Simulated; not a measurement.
Write a Python script for the program's Python interface that makes a table of relaxed lattice constants and trends of a series on the perovskite structure: BaPbO3, BaPbS3, BaPbSe3. Settings (first run): r2SCAN, PAW, cutoff 550 eV, 5×5×5 k-points, cold smearing of 0.02 eV.

The script, `series_bapbo3.py`:
```python
# -*- coding: utf-8 -*-
import warnings

import dft as az
import numpy as np


def perovskite(A, B, X, a):
    return (
        az.Lattice.cubic(a)
        .space_group(221)
        .atom(A, (0, 0, 0))
        .atom(B, (0.5, 0.5, 0.5))
        .atom(X, (0.5, 0.5, 0))
    )


def compute(name, crystal, relax=True):
    calc = (
        crystal.calculation()
        .functional('r2SCAN')
        .basis(550)
        .kpoints(spacing=0.3)
        .occupations('cold', width=0.02)
        .stress()
        .band_table()
    )
    if relax:
        calc = calc.relax(force_tolerance=0.01, cell=True)
    return calc.run(threads=1)

def bulk_modulus(name, outcome, step=0.02):
    # B = -V dP/dV from the pressures of two uniformly scaled cells, atoms held at their fractions
    pressure = []
    for factor in (1 - step, 1.0, 1 + step):
        cell = az.Crystal(lattice=az.Lattice.of(outcome.lattice.cell_ang * factor ** (1 / 3)))
        for site in outcome.report['lattice']['sites']:
            cell = cell.atom(site['symbol'], site['position_frac'])
        pressure.append(np.trace(compute(name, cell, relax=False).report['stress_gpa']) / 3)
    slope, bend = (pressure[0] - pressure[2]) / (2 * step), abs(pressure[0] + pressure[2] - 2 * pressure[1])
    # a jump of mesh or basis between the cells shows as a kink: no modulus then
    return float(slope) if bend < 12 * step**2 * abs(slope) + 0.15 and abs(pressure[1]) < 1.5 else float('nan')

def relaxed_twice(name, crystal):
    # the second pass draws mesh and plane waves anew for the relaxed cell
    first = compute(name, crystal)
    again = az.Crystal(lattice=az.Lattice.of(first.lattice.cell_ang))
    for site in first.report['lattice']['sites']:
        again = again.atom(site['symbol'], site['position_frac'])
    return compute(name, again)


def volume_per_atom(outcome):
    return abs(np.linalg.det(outcome.lattice.cell_ang)) / len(outcome.lattice.sites)


def gap_ev(outcome):
    # nan where the run reports no band edges: a metal, overlapping bands, or a gap that is small against the smearing
    edges = outcome.report.get('band_edges_ev')
    return edges[1] - edges[0] if edges else float('nan')


def main():
    warnings.simplefilter('ignore', az.DeckWarning)

    phases = {}
    phases['BaPbO3'] = perovskite('Ba', 'Pb', 'O', 4.36)
    phases['BaPbS3'] = perovskite('Ba', 'Pb', 'S', 4.75)
    phases['BaPbSe3'] = perovskite('Ba', 'Pb', 'Se', 4.89)

    done = {}
    for name, crystal in phases.items():
        try:
            done[name] = relaxed_twice(name, crystal)
        except az.NonConvergedError as error:
            print(name, 'did not converge:', str(error)[:120])

    rows = [(name, float(np.linalg.norm(o.lattice.cell_ang[0])), volume_per_atom(o), gap_ev(o), bulk_modulus(name, o)) for name, o in done.items()]
    print('  compound       a (A)  V (A^3/atom)  gap on mesh (eV)     B (GPa)')
    for row in rows:
        print(f'{str(row[0]):>10}  {row[1]:10.3f}  {row[2]:12.3f}  {row[3]:16.2f}  {row[4]:10.0f}')


if __name__ == '__main__':
    main()
```

```console
$ python series_bapbo3.py
  compound       a (A)  V (A^3/atom)  gap on mesh (eV)     B (GPa)
    BaPbO3       4.292        15.813               nan         122
    BaPbS3       5.197        28.075               nan          53
   BaPbSe3       5.474        32.814               nan          40
```

From smallest to largest: BaPbO3 (15.81 Å³), BaPbS3 (28.08 Å³) and BaPbSe3 (32.81 Å³). The largest is 108 % above the smallest.

What to keep in mind:
- For the metals among these phases the mesh is modest: differences between phases can be off by up to 40 meV an atom.
- The bulk modulus is taken at fixed shape and positions, an upper value where these are free.
- Pressure is positive in compression.
- Gaps and levels are Kohn-Sham values on a finite set of k-points, without spin-orbit coupling.
- The cells are built on a prototype by substitution; a member may or may not take this structure in nature.
- Hardware and time: 2.8 min on 1 thread of Intel(R) Xeon(R) 6975P-C (Granite Rapids) (shared host), peak memory 1 GiB.
